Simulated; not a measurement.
# LaHg (CsCl type): equation of state

One table from this session's results is given with a row withheld; the runs are named, their logs left out.

Program: an electronic-structure code. Level of theory: DFT r²SCAN, scalar-relativistic, plane waves, PAW. These are calculated values, not measurements.

1 further run of the same task is left out (set aside as unsound or not needed).

**The starting structure**

Symmetry: Pm-3m, No. 221, cubic system. Conventional cell: a = 3.900 Å, b = 3.900 Å, c = 3.900 Å, α = 90.00°, β = 90.00°, γ = 90.00°. Around La (site symmetry m-3m) lie 8 Hg at 3.38 Å. Hg (site symmetry m-3m) is surrounded by 8 La at 3.38 Å.

Structure file:

```
La Hg
1.0
     3.90033    0.00000    0.00000
     0.00000    3.90033    0.00000
     0.00000    0.00000    3.90033
La Hg
1 1
Direct
  0.00000 0.00000 0.00000
  0.50000 0.50000 0.50000
```

An earlier run at r²SCAN left this cell at 29.667 Å³/atom and 0.00 GPa (10×10×10 mesh).

Volume factors to run: 0.980, 1.020, 0.960, 1.040, 1.070.

Set-up of the first run:

File input.yaml:

```yaml
crystal:
  lattice:
    - [3.8741551223, 0.0, 0.0]
    - [0.0, 3.8741551223, 0.0]
    - [0.0, 0.0, 3.8741551223]
  atoms:
    - { symbol: La, position: [0.0, 0.0, 0.0] }
    - { symbol: Hg, position: [0.5, 0.5, 0.5] }
basis:
  ecutwfc: 500
  ecutrho_ratio: 4
kpoints:
  mp_grid: { grid: [10, 10, 10] }
hamiltonian:
  xc: r2scan
scf:
  occupations: { method: gaussian, width: 0.05 }
output:
  forces: true
  stress: true
  eigenvalues: true
```

Launch:

```bash
> dft run input.yaml --threads 2 --pin off --max-ram 2662MiB --backend cpu --events-out ev --progress --plain --runs-dir out
```

Among the steps run: Scaling the volume by 0.980; At 1.020 of the relaxed volume; Volume × 0.960; Scaling the volume by 1.040; Scaling the volume by 1.070.

One table of the session follows, with a row left open; its other results are not shown here.

It belongs to the step «Energy and pressure against volume». 

| volume (Å³/atom) | energy (meV/atom) | pressure (GPa) |
| --- | --- | --- |
| 28.480 | 9.04 | 2.47 |
| 29.074 | 2.23 | 1.17 |
| 29.667 | 0.00 | 0.00 |
| 30.260 | 1.94 | -1.06 |
| 30.854 | ? | ? |
| 31.744 | 22.37 | -3.24 |

Estimate the missing values for volume (Å³/atom) = 30.854.

Worked estimate for «energy (meV/atom)». A straight line through the neighbours (30.260, 1.94) and (31.744, 22.37) gives 1.94 + (22.37 − 1.94) × (30.854 − 30.260) / (31.744 − 30.260) = 10.12; a parabola fitted to 3 rows on both sides gives 7.45.

As computed: energy (meV/atom): 7.65; pressure (GPa): -2.01. In «energy (meV/atom)» the line misses by +2.47 and the parabola by -0.20.

Time and hardware: 6 of the runs behind this (r2SCAN single point; inputs of 2 atoms) took 5.6 to 23 s of wall time each (median 6.2 s), on 2 threads of Arm Neoverse V1. The hosts were shared with other jobs. The program was a development build.
